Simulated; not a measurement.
Ni3Pt: rattling a relaxed structure

The structure comes from a generated guess, relaxed at this level; another structure or a mixture of phases may lie lower.

All numbers below come from DFT PBE, scalar-relativistic, plane waves, PAW. Plane waves to 420 eV, a k mesh through Γ of 18×14×10 on the computed 4-atom cell and Gaussian smearing (0.10 eV); collinear spin from starting moments 0.8 0.8 0.8 0.4 μB.

The cell below (4 atoms, space group Pmmm (No. 47)) is relaxed within its symmetry.

```
Ni Pt
1.0
     2.64057    0.00000    0.00000
     0.00000    3.57385    0.00000
     0.00000    0.00000    5.19123
Ni Pt
3 1
Direct
  0.00000 0.00000 0.23623
  0.00000 0.00000 0.76377
  0.50000 0.50000 0.00000
  0.50000 0.50000 0.50000
```

For the test a repeat of it with 8 atoms (edges 3.57, 5.19, 5.28 Å) was strained at random (σ = 1.5 % a component), the atoms were moved at random (σ = 0.05 Å), and all was relaxed again on a coarse 6×4×4 mesh (in the run’s order of axes) with 0.20 eV smearing, with no symmetry imposed.

Spin–orbit coupling, which can matter for Pt, is left out. The magnetic state reached may not be the lowest.

Q: What happens?

A: It returns, within 1 meV/atom of the unmoved cell on that mesh and with the same symmetry when read at 0.1 Å. No instability shows in this cell; modes of other wave vectors, which need another repeat, aren't tested.

Wall-clock times, where recorded: PBE single point (8 atoms), 17 s; PBE cell relaxation (2 runs, 4 to 8 atoms), 2.9 to 3.3 min each. They ran on 4 threads of Arm Neoverse V2. Launch command: `dft run input.yaml --threads 4 --pin off --max-ram 8192MiB --backend cpu --events-out ev --progress --plain --runs-dir out`. The times give a sense of scale, and aren't a controlled comparison. The hosts were shared with other jobs. The program was a development build.
